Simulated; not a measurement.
# LaRh$_{2}$, a known structure type with other elements, at an estimated volume

```
Rh La
1.0
     0.00000    3.90070    3.90070
     3.90070    0.00000    3.90070
     3.90070    3.90070    0.00000
Rh La
4 2
Direct
  0.62500 0.62500 0.62500
  0.12500 0.62500 0.62500
  0.62500 0.62500 0.12500
  0.62500 0.12500 0.62500
  0.00000 0.00000 0.00000
  0.25000 0.25000 0.25000
```

Method: r2SCAN, no spin polarisation; PAW, plane waves to 500 eV, 8×8×8 Γ-centred mesh, cold occupations (width 0.2217 eV), atoms fixed.

What does the stress say?

The pressure is -7.5 GPa (compression positive), so with the atoms held at these fractions the cell would first shrink.

Describe some of the short contacts.

Rh–Rh at 2.76 Å: least valence density 0.33 e/Å³ and ELF 0.28 there. Rh–La at 3.23 Å: least valence density 0.17 e/Å³ and ELF 0.15 there. La–La at 3.38 Å: least valence density 0.10 e/Å³ and ELF 0.03 there. These are pseudo-fields; inside the PAW spheres they differ from the all-electron ones.

Which element gives electrons and which takes them?

Bader charges in e: La +1.40, Rh -0.70. In the mean La gives up most and Rh takes most.

What is the formation energy?

-0.70 eV an atom against the elements' usual phases (free molecules for gases, crystals otherwise, with no correction for O₂ or N₂), so it is bound against them; other compounds may still compete. Relaxing would lower it.

What happens at the Fermi level?

It is a metal, with about 3.8 states/eV a cell as the mean within 0.25 eV of the Fermi level, mostly Rh d (75 %) and La d (15 %).

Origin: a known structure type with other elements, at an estimated volume, so it need not be a known compound. Caveats: wide smearing; f levels without a U or exact exchange are poorly placed.

The run behind this (6 atoms in its input) took 38 s (wall time) on one thread (processor not recorded). The program was a development build.
